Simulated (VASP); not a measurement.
Input of a VASP 6.6.1 run:

INCAR

```
SYSTEM = WS2
PREC = Accurate
ENCUT = 520
EDIFF = 1E-6
ISMEAR = 0
SIGMA = 0.04
LREAL = .FALSE.
LASPH = .TRUE.
NELM = 100
ALGO = Fast
ISIF = 2
LWAVE = .FALSE.
LCHARG = .TRUE.
LDIPOL = .TRUE.
IDIPOL = 3
DIPOL = 0.5 0.5 0.422
GGA = PS
IVDW = 12
LELF = .TRUE.
LVHAR = .TRUE.
LVACPOTAV = .TRUE.
NBANDS = 20
```

File KPOINTS:

```
regular mesh
0
G
  12 12 1
  0 0 0
```

The input POSCAR:

```
WS2
1.0
    3.1512655721      0.0000000000      0.0000000000
   -1.5756327861      2.7290760395      0.0000000000
    0.0000000000      0.0000000000     21.3400000000
S W
2 1
Direct
    0.6666666667      0.3333333333      0.3483206546
    0.6666666667      0.3333333333      0.4946859923
    0.3333333333      0.6666666667      0.4215109443
```

Potentials or basis: VASP PAW PBE potentials, release 64 (S, W_sv).

Command:

```sh
$ cat potpaw_PBE.64/S/POTCAR potpaw_PBE.64/W_sv/POTCAR > POTCAR
$ mpirun -np 1 vasp_std > vasp.out
```

(1) Estimate the band gap on the k mesh.

(2) Predict the largest force.

(3) What does it give for the ionisation potential of the upper face?

Results:

(1) 1.91 eV, direct.

(2) 0.037 eV/Å.

(3) 5.72 eV.

Caveat: the PAW data sets were made with another functional, which shifts forces and pressure a little; spin-orbit coupling is left out, which moves the levels of the heavy elements.

Run time: the PBEsol+D3(BJ) single point behind this (3 atoms in its input) took 75 s of wall time on one MPI rank of Intel Xeon Platinum 8488C (Sapphire Rapids). The host was shared with other jobs, which can slow a run.
